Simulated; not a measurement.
Cr2Si6Mo: stable or not

The cell was found from a structure generator's guess, not taken from experiment.

All numbers below come from DFT PBE, scalar-relativistic, plane waves, PAW. Plane waves to 420 eV, a 10×10×6 mesh through Γ for the 9-atom cell and 0.01 eV Gaussian smearing; no spin polarisation.

```
Cr Si Mo
1.0
     2.25240   -3.87773    0.00000
     2.25240    3.87773    0.00000
     0.00000    0.00000    6.44224
Cr Si Mo
2 6 1
Cartesian
  1.1262 1.9389 2.1590
  1.1262 -1.9389 4.2833
  3.4028 -0.6558 4.2591
  2.2524 2.5868 0.0000
  3.4028 0.6558 2.1832
  1.1020 0.6558 4.2591
  2.2524 -2.5868 0.0000
  1.1020 -0.6558 2.1832
  2.2524 0.0000 0.0000
```

The zero of energy is the elements' standard structures at the same level; no fitted shifts are applied.

Question: These tests were run: energy against the elements; random kick, then relaxation without symmetry; phonons on a 2×2×1 q mesh. What do they show?

Answer:

```
                                         test                         result
                  energy against the elements                 −0.373 eV/atom
random kick, then relaxation without symmetry                        returns
                    phonons on a 2×2×1 q mesh  no imaginary mode on the mesh
```

It fails none of these tests. Whether a mixture of other phases lies lower isn't tested here.

Trial moments died out on the coarse mesh, so the last step has no spin; another magnetic start might hold. The kick test ran on a coarse mesh. The run for the phonons used a 10×10×6 k mesh.

Wall-clock times, where recorded: PBE single point (9 atoms), 29 s; PBE cell relaxation (2 runs, 9 atoms), 48 s to 1.7 min each; PBE phonon run, 21 min. They ran on 4 threads of Intel Xeon at 2.7 GHz. Launch command: `dft run input.yaml --threads 4 --pin off --max-ram 8192MiB --backend cpu --events-out ev --progress --plain --runs-dir out`. This isn't a like-for-like benchmark. The hosts were shared with other jobs. The program was a development build.
